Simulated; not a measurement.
NaFeO2-type RbHoS2

Method: PBE, scalar-relativistic; collinear spin; PAW, 420 eV, Γ-centred 10×10×10 mesh, 0.05 eV Gaussian smearing. The datasets are the program's generated set soft_2.

```cif
data_structure
_symmetry_space_group_name_H-M 'P 1'
_symmetry_Int_Tables_number 1
_cell_length_a 8.0114
_cell_length_b 8.0114
_cell_length_c 8.0114
_cell_angle_alpha 29.542
_cell_angle_beta 29.542
_cell_angle_gamma 29.542
_cell_volume 110.65
loop_
_atom_site_label
_atom_site_type_symbol
_atom_site_fract_x
_atom_site_fract_y
_atom_site_fract_z
_atom_site_occupancy
Rb1 Rb 0.50000 0.50000 0.50000 1
Ho1 Ho 0.00000 0.00000 0.00000 1
S1 S 0.26987 0.26987 0.26987 1
S2 S 0.73013 0.73013 0.73013 1
```

The start was a prototype's sites filled with these elements; the Crystallography Open Database holds the compound in this structure.

Magnetic state: ferromagnetic, site spin moments Ho 3.81; S 0.06 μB.

Task: Which orbitals make up the states within about 0.6 eV of each band edge?

Result: Valence edge: Ho 4f 73 %, S 3p 26 %. Conduction edge: Ho 4f 93 %. Shares are among the projected shells; the gap is 0.59 eV.

Density of states (tetrahedra, averaged over 0.5 eV; states/eV per cell of 4 atoms; energy in eV from the Fermi level; projections on Löwdin-orthogonalised atomic orbitals, summed over sites):

```
    E  total  S 3p  Ho 4f down  Ho 4f up  Ho 5d up  Ho 5d down
-3.60    8.0   0.1         0.0       7.8       0.0         0.0
-3.10    2.4   1.5         0.0       0.2       0.2         0.2
-2.60    9.0   2.5         0.0       5.7       0.3         0.2
-2.10    3.9   3.0         0.0       0.1       0.3         0.3
-1.60    7.6   5.8         0.3       0.1       0.6         0.6
-1.10    5.7   4.4         0.8       0.1       0.1         0.1
-0.60    7.4   1.9         5.3       0.0       0.0         0.0
-0.10    0.0   0.0         0.0       0.0       0.0         0.0
 0.40    5.7   0.4         5.3       0.0       0.0         0.0
 0.90    2.3   0.1         2.2       0.0       0.0         0.0
 1.40    0.0   0.0         0.0       0.0       0.0         0.0
 1.90    0.0   0.0         0.0       0.0       0.0         0.0
 2.40    0.5   0.0         0.0       0.0       0.2         0.1
 2.90    1.5   0.1         0.0       0.0       0.6         0.4
 3.40    2.1   0.2         0.0       0.0       0.7         0.6
 3.90    2.1   0.2         0.0       0.0       0.6         0.6
```

Formal charges Rb⁺, Ho³⁺, S²⁻ leave Ho³⁺ with an open 4f¹⁰ shell. A part-filled shell gives a gap only if something splits it: here exchange and the crystal field leave a filled sub-band, and the gap is 0.59 eV.

Without a U the empty f levels lie too low, so this edge is partly the functional's doing; with a U it could pass to the Ho d band and the gap widen.

Hund's first rule gives Ho³⁺ with 10 f electrons 4 unpaired spins, a spin moment of 4 μB; the run has 3.81 μB on Ho (atomic spheres) and 10.24 f electrons on orthogonalised orbitals. The moment is close to the ion's, so in this run the shell is localised and nearly fully polarised. Without spin–orbit coupling the orbital moment, which adds to the spin in such a shell (free ion: L = 6 beside 2S = 4), is missing, so this isn't the moment that neutrons would see.

Semilocal functionals without a U place occupied f levels too high and empty ones too low, so gaps that touch them come out too small. These numbers lack spin–orbit coupling. The run wasn't fully tested for a lower electronic state. Site moments are of spin, integrated over atomic spheres. No antiparallel order was tried.

The open shells may stand above their lowest state, and forces and pressures are less sure for it.

A run of the calculation behind this (4 atoms in its input, 3 SCF iterations) took 1.9 min of wall time on 2 threads of Arm Neoverse V2, with a peak memory of 1.7 GiB. The command was `dft run input.yaml --threads 2 --pin off --max-ram 2662MiB --backend cpu --events-out ev --progress --plain --runs-dir out`. The host was shared, and the program was a development build.
